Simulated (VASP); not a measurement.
InGaP2:

```xyz
16
Lattice="0.0000 5.6558 5.6558 5.6558 0.0000 5.6558 5.6558 5.6558 0.0000" Properties=species:S:1:pos:R:3 pbc="T T T"
In    0.0000    0.0000    0.0000
In    2.8279    2.8279    0.0000
In    2.8279    0.0000    2.8279
In    2.8279    5.6558    2.8279
Ga    5.6558    2.8279    2.8279
Ga    0.0000    2.8279    2.8279
Ga    2.8279    2.8279    5.6558
Ga    5.6558    5.6558    5.6558
P     1.4139    1.4139    1.4139
P     4.2418    4.2418    1.4139
P     4.2418    1.4139    4.2418
P     7.0697    4.2418    4.2418
P     1.4139    4.2418    4.2418
P     4.2418    7.0697    4.2418
P     4.2418    4.2418    7.0697
P     7.0697    7.0697    7.0697
```

The cell was built by a generator and needn't be a form met in nature.

| Quantity | Value |
| --- | --- |
| Program | VASP 6.6.1 |
| Task | relaxation of cell and atoms |
| Functional | PBEsol |
| Potentials or basis | VASP PAW PBE potentials, release 64 (In_d, Ga_d, P) |
| Cutoff | 600 eV |
| k mesh | 6 × 6 × 6 |
| Occupations | gaussian, width 0.03 eV |
| Spin | no spin polarisation |

At the start: pressure 1.1 GPa; volume 22.61 Å³/atom.

**Question.** How do energy, volume and symmetry change on relaxing?

**Answer.** Over 10 steps the energy falls by 41.1 meV/atom and the volume is 22.67 Å³/atom (+0.3 %); space group Ima2 (No. 46, to 0.05 Å).

The path:
```tsv
step	energy change (eV)	largest force (eV/Å)	pressure (GPa)	volume (Å³)
1	0.0000	1.5656	1.14	361.83
2	-0.5422	0.5562	-1.22	370.35
3	-0.5757	0.2924	-1.84	373.10
4	-0.6449	0.1393	0.64	359.78
5	-0.6531	0.1391	0.03	362.94
6	-0.6531	0.1392	-0.02	363.15
7	-0.6564	0.0449	-0.02	363.04
8	-0.6568	0.0340	-0.02	363.00
9	-0.6568	0.0349	-0.03	362.99
10	-0.6570	0.0088	0.03	362.76
```

Final structure:
```
In Ga P
1.0
    -0.00320    5.66416    5.65349
     5.66416   -0.00320    5.65349
     5.66096    5.66096    0.00000
In Ga P
4 4 8
Direct
  0.99927 0.99927 0.00073
  0.99927 0.99927 0.50073
  0.99906 0.50106 0.99994
  0.50106 0.99906 0.49994
  0.00022 0.50017 0.49981
  0.50017 0.00022 0.99981
  0.49977 0.49977 0.00023
  0.49977 0.49977 0.50023
  0.14184 0.11942 0.11937
  0.11942 0.14184 0.61937
  0.13538 0.61451 0.13562
  0.13538 0.61451 0.61448
  0.61451 0.13538 0.11448
  0.61451 0.13538 0.63562
  0.61029 0.63007 0.12982
  0.63007 0.61029 0.62982
```

Caveat: the PAW data sets were made with another functional, which shifts forces and pressure a little; spin-orbit coupling is left out, which moves the levels of the heavy elements.

Time and hardware: the PBEsol cell relaxation behind this (16 atoms in its input) needed 85 min on one NVIDIA H100 GPU, with one MPI rank of AMD EPYC 7R13 (Zen 3). Command: `mpirun -np 1 vasp_std > vasp.out`. The host and GPU were shared with other jobs, which can slow a run.
